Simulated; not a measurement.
# YSi (CrB type): equation of state

The task here is to estimate one member of a computed series from the others.

Method: DFT PBE, scalar-relativistic, plane waves, PAW.

1 further run of the same task is left out (it didn't finish).

## The starting structure

The structure is orthorhombic, space group Cmcm (No. 63). Conventional cell: a = 4.282 Å, b = 10.572 Å, c = 3.833 Å, α = 90.00°, β = 90.00°, γ = 90.00°. Y (site symmetry m2m) has 7 Si at 2.95 to 3.13 Å as nearest neighbours. Around Si (site symmetry m2m) lie 2 Si at 2.50 Å and 7 Y at 2.95 to 3.13 Å.

Coordinates:

```cif
data_structure
_symmetry_space_group_name_H-M 'P 1'
_symmetry_Int_Tables_number 1
_cell_length_a 5.7031
_cell_length_b 5.7031
_cell_length_c 3.8331
_cell_angle_alpha 90.000
_cell_angle_beta 90.000
_cell_angle_gamma 135.905
_cell_volume 86.76
loop_
_atom_site_label
_atom_site_type_symbol
_atom_site_fract_x
_atom_site_fract_y
_atom_site_fract_z
_atom_site_occupancy
Y1 Y 0.85939 0.14061 0.25000 1
Y2 Y 0.14061 0.85939 0.75000 1
Si1 Si 0.57594 0.42406 0.25000 1
Si2 Si 0.42406 0.57594 0.75000 1
```

This cell comes from an earlier session at PBE: 21.689 Å³/atom at 0.00 GPa, on a 10×10×8 mesh.

Volume factors to run: 0.980, 1.020, 0.960, 1.040, 1.070, 1.100, 0.945.

Set-up of the first run:

Contents of input.yaml:

```yaml
crystal:
  lattice:
    - [2.1264509281, -5.2505914567, 0.0]
    - [2.1264509281, 5.2505914567, 0.0]
    - [0.0, 0.0, 3.8074135835]
  atoms:
    - { symbol: "Y", position: [0.859393591, 0.140606409, 0.25] }
    - { symbol: "Y", position: [0.140606409, 0.859393591, 0.75] }
    - { symbol: Si, position: [0.5759420403, 0.4240579597, 0.25] }
    - { symbol: Si, position: [0.4240579597, 0.5759420403, 0.75] }
basis:
  ecutwfc: 420
  ecutrho_ratio: 4
kpoints:
  mp_grid: { grid: [10, 10, 8] }
hamiltonian:
  xc: pbe
scf:
  occupations: { method: gaussian, width: 0.05 }
output:
  forces: true
  stress: true
  eigenvalues: true
relax:
  f_tol: 0.01
  max_steps: 40
  cell: { stress_tol: 0.1, fix: [volume] }
```

Started as:

```
$ dft run input.yaml --threads 2 --pin off --max-ram 2662MiB --backend cpu --events-out ev --progress --plain --runs-dir out
```

Steps of the session up to this table: Scaling the volume by 0.980; Volume × 1.020; Volume × 0.960; Volume × 1.040; Volume × 1.070; Scaling the volume by 1.100; Volume × 0.945.

One table of the session follows, with a row left open; its other results are not shown here.

It belongs to the step «Energy and pressure against volume». 

```
volume (Å³/atom)  energy (meV/atom)  pressure (GPa)
          20.496              20.21            5.71
          20.821              10.40            3.99
          21.255               2.50            1.89
          21.689               0.00            0.00
          22.123               2.36           -1.70
          22.556               9.11           -3.24
          23.207                  ?               ?
          23.858              51.47           -6.98
```

Estimate the missing values for volume (Å³/atom) = 23.207.

Worked estimate for «energy (meV/atom)». A straight line through the neighbours (22.556, 9.11) and (23.858, 51.47) gives 9.11 + (51.47 − 9.11) × (23.207 − 22.556) / (23.858 − 22.556) = 30.29; a parabola fitted to 3 rows on both sides gives 26.15.

As computed: energy (meV/atom): 26.50; pressure (GPa): -5.26. In «energy (meV/atom)» the line misses by +3.79 and the parabola by -0.35.

Wall-clock times with 4 atoms in the input, where recorded: PBE fixed-volume relaxation (7 runs), 26 to 32 s each; PBE single point, 44 s. They ran on 2 threads of Arm Neoverse V2. Each time covers all that its run computed. The hosts were shared, and the program was a development build.
